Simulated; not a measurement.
Method: DFT PBE, scalar-relativistic, plane waves, PAW. All cells share a 420 eV cutoff and Γ-centred k meshes spaced at most about 0.3 Å⁻¹ (about 0.25 or finer for metals, 2π included). No spin polarisation.

These are static total energies at zero pressure.

**Question.** Which of these relaxed structures of Sn4F3 is the lowest in energy?
1.

Space group Immm (No. 71). a = 3.064 Å, b = 9.008 Å, c = 12.238 Å, α = 90.00°, β = 90.00°, γ = 90.00°
```csv
atom,site,symmetry,x,y,z
Sn,4g,m2m,0.0000,0.7119,0.0000
Sn,4j,mm2,0.0000,0.5000,0.3101
F,2b,mmm,0.5000,0.0000,0.0000
F,4j,mm2,0.0000,0.5000,0.8919
```

2.

Space group R-3m:H (No. 166). a = 4.301 Å, b = 4.301 Å, c = 27.954 Å, α = 90.00°, β = 90.00°, γ = 120.00°
```csv
atom,site,symmetry,x,y,z
Sn,6c,3m,0.0000,0.0000,0.2839
Sn,6c,3m,0.0000,0.0000,0.1397
F,3a,-3m,0.0000,0.0000,0.0000
F,6c,3m,0.3333,0.6667,0.0344
```

3.

Space group P4/nmm:1 (No. 129). a = 4.114 Å, b = 4.114 Å, c = 17.255 Å, α = 90.00°, β = 90.00°, γ = 90.00°
```
atom  site  symmetry       x       y       z
  Sn    2c       4mm  0.5000  0.0000  0.0867
  Sn    2c       4mm  0.0000  0.5000  0.2621
  Sn    2c       4mm  0.0000  0.5000  0.6366
  Sn    2c       4mm  0.0000  0.5000  0.4566
   F    2a      -4m2  0.5000  0.5000  0.0000
   F    4f      2mm. 0.5000  0.5000  0.8269
```

**Answer.** 3. The next of these, cell 2, lies 105 meV/atom higher. Counting F atoms around Sn (those within 1.25 times the shortest such distance or 1.15 times the sum of covalent radii; the shortest distance is added where it is long for a bond; a slash parts the counts of unlike sites): cell 3 has Sn 4 from 2.6 Å/4 from 3.9 Å/4 from 5.3 Å/8 from 2.5 Å; cell 2 has Sn 4 from 3.9 Å/4+3 from 2.3 Å; cell 1 has Sn 2 from 2.3 Å. All come from invented guesses.

Weakly bound directions are ill-defined at this level, which has no dispersion term (R-3m, Immm), and this can change margins and order among such cells. In R-3m, Immm an odd number of electrons in the primitive cell allows no gap without spin; a larger cell or a magnetic state could open one. Cells relaxed within their symmetry can be saddle points. Some candidate types were left out of the draw beforehand, so a known form may be missing.
